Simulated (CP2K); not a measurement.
Settings test, CP2K on AlN

Simulated with CP2K 2026.2. This is a test of settings. The cell was built from a prototype and was relaxed with r2SCAN in plane waves (unnamed code). Not every such cell is a known phase. All runs are without spin polarisation.

The symmetry is P6_3mc (No. 186, hexagonal); conventional cell a = 3.107 Å, c = 4.979 Å, 10.40 Å³ an atom. Around Al lie 4 N at 1.89–1.90 Å; around N lie 4 Al at 1.89–1.90 Å.

The base run uses PBE in the SZV-MOLOPT-SR basis.

```
&GLOBAL
 PROJECT run
 RUN_TYPE ENERGY_FORCE
 PRINT_LEVEL LOW
&END GLOBAL
&FORCE_EVAL
 METHOD QS
 STRESS_TENSOR ANALYTICAL
 &DFT
  BASIS_SET_FILE_NAME BASIS_MOLOPT
  POTENTIAL_FILE_NAME GTH_POTENTIALS
  &QS
   EXTRAPOLATION USE_GUESS
  &END QS
  &MGRID
   CUTOFF 500
   REL_CUTOFF 50
  &END MGRID
  &XC
   &XC_FUNCTIONAL PBE
   &END XC_FUNCTIONAL
  &END XC
  &KPOINTS
   SCHEME MONKHORST-PACK 5 5 5
   SYMMETRY F
   FULL_GRID F
  &END KPOINTS
  &SCF
   ADDED_MOS 10
   EPS_SCF 1e-6
   MAX_SCF 80
   &DIAGONALIZATION
   &END DIAGONALIZATION
   &MIXING
    METHOD BROYDEN_MIXING
    ALPHA 0.3
   &END MIXING
   &SMEAR
    METHOD FERMI_DIRAC
    ELECTRONIC_TEMPERATURE [K] 232
   &END SMEAR
   &PRINT
    &ITERATION_INFO
    &END ITERATION_INFO
   &END PRINT
  &END SCF
  &PRINT
   &BAND_STRUCTURE
    FILE_NAME bands.bs
    ADDED_MOS 6
    &KPOINT_SET
     UNITS B_VECTOR
     SPECIAL_POINT 0.00000000 0.00000000 0.00000000
     NPOINTS 0
    &END KPOINT_SET
    &KPOINT_SET
     UNITS B_VECTOR
     SPECIAL_POINT 0.50000000 0.00000000 0.00000000
     NPOINTS 0
    &END KPOINT_SET
    &KPOINT_SET
     UNITS B_VECTOR
     SPECIAL_POINT 0.33333333 0.33333333 0.00000000
     NPOINTS 0
    &END KPOINT_SET
    &KPOINT_SET
     UNITS B_VECTOR
     SPECIAL_POINT 0.00000000 0.00000000 0.50000000
     NPOINTS 0
    &END KPOINT_SET
    &KPOINT_SET
     UNITS B_VECTOR
     SPECIAL_POINT 0.50000000 0.00000000 0.50000000
     NPOINTS 0
    &END KPOINT_SET
    &KPOINT_SET
     UNITS B_VECTOR
     SPECIAL_POINT 0.33333333 0.33333333 0.50000000
     NPOINTS 0
    &END KPOINT_SET
   &END BAND_STRUCTURE
  &END PRINT
 &END DFT
 &SUBSYS
  &CELL
   A 3.10669376 0.00000000 0.00000000
   B -1.55334688 2.69047572 0.00000000
   C 0.00000000 -0.00000000 4.97859155
  &END CELL
  &COORD
   SCALED
   Al 0.33333333 0.66666667 -0.00329547
   Al 0.66666667 0.33333333 0.49670453
   N 0.33333333 0.66666667 0.37829547
   N 0.66666667 0.33333333 0.87829547
  &END COORD
  &KIND Al
   BASIS_SET SZV-MOLOPT-SR-GTH
   POTENTIAL GTH-PBE
  &END KIND
  &KIND N
   BASIS_SET SZV-MOLOPT-SR-GTH
   POTENTIAL GTH-PBE
  &END KIND
 &END SUBSYS
 &PRINT
  &STRESS_TENSOR
  &END STRESS_TENSOR
  &FORCES
  &END FORCES
 &END PRINT
&END FORCE_EVAL
```

Command: `cp2k.psmp -i run.inp`. It took 9 s on 2 threads of Arm Neoverse N1, with other jobs on the host, peak memory 0.22 GiB.

It converged with a gap of 4.30 eV and a pressure of 17.15 GPa (positive in compression). Pressures on CP2K's grid carry noise of some tenths of a GPa.

Each further run moved one setting: CUTOFF (density grid cutoff in Ry); ALPHA (mixing weight); ELECTRONIC_TEMPERATURE (smearing temperature in K); XC_FUNCTIONAL (functional, with the PBE potentials kept); KPOINTS (Monkhorst-Pack mesh); REL_CUTOFF (grid cutoff relative to the Gaussians, in Ry). Changes are from the base run, which isn't itself converged in every setting; energies of another Hamiltonian, functional, basis or charge aren't compared, and those at a high electronic temperature are mostly its entropy term. CP2K's gap is over the listed points.

```csv
setting,how it ended,gap change (eV),energy change (meV/atom),pressure change (GPa),time (s)
CUTOFF = 200,converged,0.00,-2.7,0.05,7.8
ALPHA = 0.05,converged,0.00,0.0,0.00,11
ELECTRONIC_TEMPERATURE = 50,converged,0.00,0.0,0.00,9
XC_FUNCTIONAL = PADE,converged,-0.04,–,-1.19,8.5
KPOINTS = 3x3x3,converged,-0.03,66.5,0.22,7.5
REL_CUTOFF = 10 (poor on purpose),converged,0.07,-30.5,0.59,8.1
```

ALPHA = 0.05 changes nothing that matters here. ELECTRONIC_TEMPERATURE = 50 changes nothing that matters here.
